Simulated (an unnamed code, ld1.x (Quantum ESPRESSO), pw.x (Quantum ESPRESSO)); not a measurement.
## Equation-of-state test of one TM potential (arsenic)

As, norm-conserving Troullier–Martins (Kleinman–Bylander form), made with ld1.x (Quantum ESPRESSO) 7.5 (PBE, scalar-relativistic). Core [Ar] 3d10, reference 4s2 4p3. Waves: 4s (bound): rc 1.45 bohr; 4p (bound): rc 1.50 bohr. Local part: the p channel. Core correction: a·sin(br)/r model core, default radius (core density twice the valence density).

Crystal test: sc As in pw.x 7.5, no spin, 12³ k-points, Fermi–Dirac smearing 0.01 Ry, cutoffs 100/400 Ry. The reference is all-electron LAPW (unnamed code) with the same functional, mesh and smearing; V0 and B0 come from Birch–Murnaghan fits to the pressures at five volumes. Errors are pseudo minus all-electron; Δ is the rms difference of the E(V) curves that follow from these fits, minima aligned, over ±6 % about the mean V0. Mesh and smearing are coarse, so the numbers serve the comparison and aren't converged zero-temperature values; the lattice is a test structure that the element need not adopt.

All-electron: a0 = 2.735 Å (V0 = 20.45 Å³/atom), B0 = 75.1 GPa.

Q: How far does the potential miss the all-electron equation of state?

A: mean pressure error (GPa): -4.86. The pressure does not cross zero within the volumes sampled, so no fit is given. This is a poor potential for the solid.

| V (Å³/atom) | P all-electron (GPa) | P pseudo (GPa) |
| --- | --- | --- |
| 19.489 | 3.99 | -1.79 |
| 20.002 | 1.74 | -3.54 |
| 20.515 | -0.24 | -5.04 |
| 21.028 | -1.98 | -6.37 |
| 21.541 | -3.51 | -7.53 |

Q: At the middle volume, how do free energy and pressure move when the wave cutoff is lowered (ecutrho kept at four times it)?

A:

```json
{"cutoff (Ry)": "45", "shift of F (meV/atom)": "+45.5", "shift of P (GPa)": "-1.00"}
{"cutoff (Ry)": "60", "shift of F (meV/atom)": "+18.7", "shift of P (GPa)": "+0.24"}
{"cutoff (Ry)": "80", "shift of F (meV/atom)": "+6.0", "shift of P (GPa)": "-0.19"}
```

Input at the middle volume:

```
&control
  calculation='scf', prefix='x', pseudo_dir='./', outdir='./tmp', tstress=.true., disk_io='none'
/
&system
  ibrav=0, nat=1, ntyp=1, ecutwfc=100, ecutrho=400, nbnd=9,
  occupations='smearing', smearing='fd', degauss=0.01
/
&electrons
  conv_thr=1e-09, mixing_beta=0.4, electron_maxstep=70
/
ATOMIC_SPECIES
As 1.0 As.UPF
CELL_PARAMETERS angstrom
  2.73751920 0.00000000 0.00000000
  0.00000000 2.73751920 0.00000000
  0.00000000 0.00000000 2.73751920
ATOMIC_POSITIONS crystal
As 0.0000 0.0000 0.0000
K_POINTS automatic
12 12 12 0 0 0
```

```bash
pw.x < As.scf.in > As.scf.out
```

Lines of the output:

```
Message from routine setup:
     using ibrav=0 with symmetry is DISCOURAGED, use correct ibrav instead
     lattice parameter (alat)  =       5.1732  a.u.
     unit-cell volume          =     138.4421 (a.u.)^3
     number of electrons       =         5.00
     number of Kohn-Sham states=            9
     kinetic-energy cutoff     =     100.0000  Ry
     charge density cutoff     =     400.0000  Ry
     scf convergence threshold =      1.0E-09
     Exchange-correlation= PBE
     number of k points=    84  Fermi-Dirac smearing, width (Ry)=  0.0100
     iteration #  1     ecut=   100.00 Ry     beta= 0.40
     c_bands:  1 eigenvalues not converged
     total energy              =     -17.90649975 Ry
     estimated scf accuracy    <       0.00264024 Ry
     iteration #  2     ecut=   100.00 Ry     beta= 0.40
     total energy              =     -17.90660638 Ry
     estimated scf accuracy    <       0.00095639 Ry
     iteration #  3     ecut=   100.00 Ry     beta= 0.40
     total energy              =     -17.90663869 Ry
     estimated scf accuracy    <       0.00000962 Ry
     iteration #  4     ecut=   100.00 Ry     beta= 0.40
     c_bands:  1 eigenvalues not converged
     total energy              =     -17.90664275 Ry
     estimated scf accuracy    <       0.00000018 Ry
     iteration #  5     ecut=   100.00 Ry     beta= 0.40
     total energy              =     -17.90664356 Ry
     estimated scf accuracy    <       0.00000003 Ry
     iteration #  6     ecut=   100.00 Ry     beta= 0.40
     total energy              =     -17.90664355 Ry
     estimated scf accuracy    <       0.00000002 Ry
     iteration #  7     ecut=   100.00 Ry     beta= 0.40
     total energy              =     -17.90664356 Ry
     estimated scf accuracy    <          2.8E-09 Ry
     iteration #  8     ecut=   100.00 Ry     beta= 0.40
     total energy              =     -17.90664356 Ry
     estimated scf accuracy    <          1.3E-09 Ry
     iteration #  9     ecut=   100.00 Ry     beta= 0.40
     the Fermi energy is     7.8005 ev
!    total energy              =     -17.90664356 Ry
     estimated scf accuracy    <          5.8E-12 Ry
     smearing contrib. (-TS)   =      -0.00248845 Ry
     The total energy is F=E-TS. E is the sum of the following terms:
     one-electron contribution =       4.15979974 Ry
     hartree contribution      =       0.50373866 Ry
     xc contribution           =      -8.85607126 Ry
     ewald contribution        =     -13.71162225 Ry
     convergence has been achieved in   9 iterations
          total   stress  (Ry/bohr**3)                   (kbar)     P=      -50.42
     Message from routine punch:
     Nothing written, as per user request (disk_io='none')
```

The 8 pw.x runs together took about 3.7 min on one core of a shared server CPU.
